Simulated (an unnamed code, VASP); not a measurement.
# One calculation of SiS2, two programs

Contents of INCAR:

```
SYSTEM = SiS2
PREC = Accurate ; ENCUT = 520
EDIFF = 1E-7 ; ISMEAR = 0
SIGMA = 0.01 ; LREAL = .False.
LASPH = .True. ; NELM = 100
ALGO = Normal ; ISIF = 2
LWAVE = .False. ; LCHARG = .False.
GGA = PE ; NBANDS = 15
```

File KPOINTS:

```
regular mesh
0
Gamma
  12 12 4
  0 0 0
```

File POSCAR:

```
SiS2
1.0
    3.2811377179      0.0000000000      0.0000000000
   -1.6405688589      2.8415486170      0.0000000000
    0.0000000000      0.0000000000      5.8925371355
Si S
1 2
Direct
    0.0000000000      0.0000000000      0.0000000000
    0.3333333333      0.6666666667      0.2228893843
    0.6666666667      0.3333333333      0.7771106157
```

Input for the unnamed code:

```yaml
crystal:
  lattice:
    - [3.2811377179, 0.0, 0.0]
    - [-1.6405688589, 2.841548617, 0.0]
    - [0.0, 0.0, 5.8925371355]
  atoms:
    - { symbol: Si, position: [0.0, 0.0, 0.0] }
    - { symbol: S, position: [0.3333333333, 0.6666666667, 0.2228893843] }
    - { symbol: S, position: [0.6666666667, 0.3333333333, 0.7771106157] }
kpoints:
  mp_grid: { grid: [12, 12, 4] }
hamiltonian:
  xc: pbe
scf:
  occupations: { method: fixed }
output:
  optics: { e_range: [0, 13], de: 0.05, sigma: 0.1 }
```

Alike in both runs: task single point; functional PBE; k mesh 12 × 12 × 4; no spin polarisation.

|  | VASP | unnamed code |
| --- | --- | --- |
| version | VASP 6.6.1 | unnamed code |
| potentials or method | VASP PAW PBE potentials, release 64 (Si, S) | plane waves, PAW |
| plane-wave cutoff (eV) | 520 | 420 |
| occupations | gaussian, width 0.01 eV | fixed |
| valence electrons in the cell | 16 | 16 |

The unnamed code gave:

```
gap on the k mesh at the Fermi level (eV) : 1.40
```

Which values does VASP return?

gap on the k mesh at the Fermi level (eV): 1.39.

 As with any semilocal functional, this PBE gap is likely too small. A k mesh can miss the band edges.

Cost of the runs:

|  | unnamed code | VASP |
| --- | --- | --- |
| wall time | 9.6 s | not given |
| run on | 4 threads | 1 core |
| processor | Arm Neoverse V1 | AMD EPYC 7R43 (Zen 3) |
| launch command | `dft run input.yaml --threads 4 --pin off --max-ram 3686MiB --backend cpu --events-out ev --progress --plain --runs-dir out` | `mpirun -np 1 vasp_std > vasp.out` |

Each run was timed once on a host shared with other jobs, which can slow it. A time includes anything else that the run computed. The unnamed code was a development build. These times show the scale of the cost.
